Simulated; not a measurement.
Al4AsN3 as one 8-atom ordering (I-42m) on the zincblende lattice, relaxed with r2SCAN. It is tetragonal, I-42m (No. 121); a = 4.762 Å, c = 9.041 Å in the conventional setting, 12.81 Å³ an atom. N is surrounded by 4 Al at 1.97 Å; Al is surrounded by 3 N at 1.92–1.97 Å and 1 As at 2.30 Å; N is surrounded by 4 Al at 1.92 Å; As is surrounded by 4 Al at 2.30 Å.

```yaml
crystal:
  lattice:
    - [-2.38087, 2.38087, 4.52026]
    - [2.38087, -2.38087, 4.52026]
    - [2.38087, 2.38087, -4.52026]
  atoms:
    - { symbol: N, position: [0.25000, 0.75000, 0.50000] }
    - { symbol: Al, position: [0.85466, 0.42550, 0.00000] }
    - { symbol: N, position: [0.50000, 0.50000, 0.00000] }
    - { symbol: Al, position: [0.14534, 0.14534, 0.57084] }
    - { symbol: N, position: [0.75000, 0.25000, 0.50000] }
    - { symbol: Al, position: [0.42550, 0.85466, 0.00000] }
    - { symbol: As, position: [0.00000, 0.00000, 0.00000] }
    - { symbol: Al, position: [0.57450, 0.57450, 0.42916] }
```

4 runs of the program on this cell differ in the functional (and in the settings that go with it). Levels are in eV from each run's valence top; v1 is the last filled band, c1 the first empty one.

Run A, mean stress +3.5 GPa (compression positive):
```tsv
point	v5	v3	v1	c1	c2	c3
Γ	-3.10	-0.57	-0.40	0.52	3.59	4.45
X	-2.36	-0.65	0.00	3.61	4.01	4.50
P	-2.27	-0.93	-0.43	4.10	4.57	4.57
```

Run B, mean stress 0.0 GPa (compression positive):
```tsv
point	v5	v3	v1	c1	c2	c3
Γ	-3.21	-0.56	-0.42	0.97	4.21	5.04
X	-2.46	-0.65	0.00	4.22	4.57	5.09
P	-2.35	-0.92	-0.44	4.68	5.18	5.18
```

Run C, mean stress -0.5 GPa (compression positive):
```tsv
point	v5	v3	v1	c1	c2	c3
Γ	-3.42	-0.62	-0.44	1.38	4.66	5.55
X	-2.65	-0.68	0.00	4.67	5.14	5.58
P	-2.62	-0.91	-0.46	5.24	5.68	5.68
```

Run D, mean stress -0.5 GPa (compression positive):
```tsv
point	v5	v3	v1	c1	c2	c3
Γ	-3.44	-0.63	-0.45	2.07	5.37	6.29
X	-2.67	-0.69	0.00	5.39	5.88	6.30
P	-2.65	-0.92	-0.47	5.98	6.41	6.41
```

Problem. Match the runs to PBE, r2SCAN, HSE06, PBE0.

Solution. A is PBE, B is r2SCAN, C is HSE06, D is PBE0. In order of the gap: PBE 0.52, r2SCAN 0.97, HSE06 1.38, PBE0 2.07 eV. The stress vanishes for r2SCAN, which relaxed the cell.

No spin polarisation and no zero-point or thermal motion; the cell was built from a prototype and may be hypothetical.

The runs are scalar-relativistic, without spin-orbit coupling.

The program warns that its thresholds are loose for a hybrid's stress.

The meshes of the hybrids are coarse, so their gaps aren't converged to the digits shown.

Wall times with 8 atoms in the input: PBE band structure, 14 s on 2 threads; r2SCAN single point, 18 s on 2 threads; PBE0 single point, 36 s on one NVIDIA H100 GPU, with 2 threads; r2SCAN relaxation, 54 s on 2 threads; HSE06 single point, 56 s on one NVIDIA H100 GPU, with 2 threads; PBE relaxation, 62 s on 2 threads. They ran on 2 threads of AMD EPYC 7R13 (Zen 3), plus one NVIDIA H100 GPU for 2 of the runs. Launch command of the longest: `dft run input.yaml --threads 2 --pin off --max-ram 29491MiB --backend cpu --events-out ev --progress --plain --runs-dir out`. Each time covers all that its run computed. The hosts were shared, so the times are rough. The program was a development build.
